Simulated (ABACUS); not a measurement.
A run of ABACUS 3.10.1 is set up as follows.

INPUT

```
INPUT_PARAMETERS
suffix              TaSe2
calculation         scf
basis_type          pw
pseudo_dir          ./
symmetry            1
dft_functional      pbe
ecutwfc             87
pseudo_rcut         7
nspin               1
nbands              24
ks_solver           dav
smearing_method     fd
smearing_sigma      0.00367493
scf_thr             1e-08
scf_nmax            100
mixing_type         broyden
mixing_beta         0.3
cal_force           1
mixing_ndim         12
efield_flag         1
dip_cor_flag        1
efield_dir          2
efield_pos_max      0.97
efield_pos_dec      0.06
efield_amp          0
kpar                4
```

STRU

```
ATOMIC_SPECIES
Ta 180.9479 Ta_ONCV_PBE-1.2.upf
Se 78.9710 Se_ONCV_PBE-1.2.upf

LATTICE_CONSTANT
1.8897261246

LATTICE_VECTORS
3.4717300000 0.0000000000 0.0000000000
-1.7358600000 3.0066000000 0.0000000000
0.0000000000 0.0000000000 30.3361900000

ATOMIC_POSITIONS
Direct

Ta
0.0
1
0.6666700000 0.3333300000 0.3006100000 1 1 1

Se
0.0
2
0.3333300000 0.6666700000 0.3558400000 1 1 1
0.3333300000 0.6666700000 0.2453700000 1 1 1
```

KPT

```
K_POINTS
0
Gamma
9 9 1 0 0 0
```

Potentials or basis: SG15 ONCV 1.2 PBE, plane waves.

Run with:

```sh
$ OMP_NUM_THREADS=1 mpirun -np 4 abacus > log
```

(1) Estimate the band gap on the k mesh.

(2) Estimate the largest force.

Answers

(1) none (metal or under the smearing width).

(2) 0.015 eV/Å.

Time and hardware: the PBE single point behind this (3 atoms in its input) took 5 min of wall time on 4 MPI ranks of Intel Xeon Platinum 8488C (Sapphire Rapids). The host was shared with other jobs.
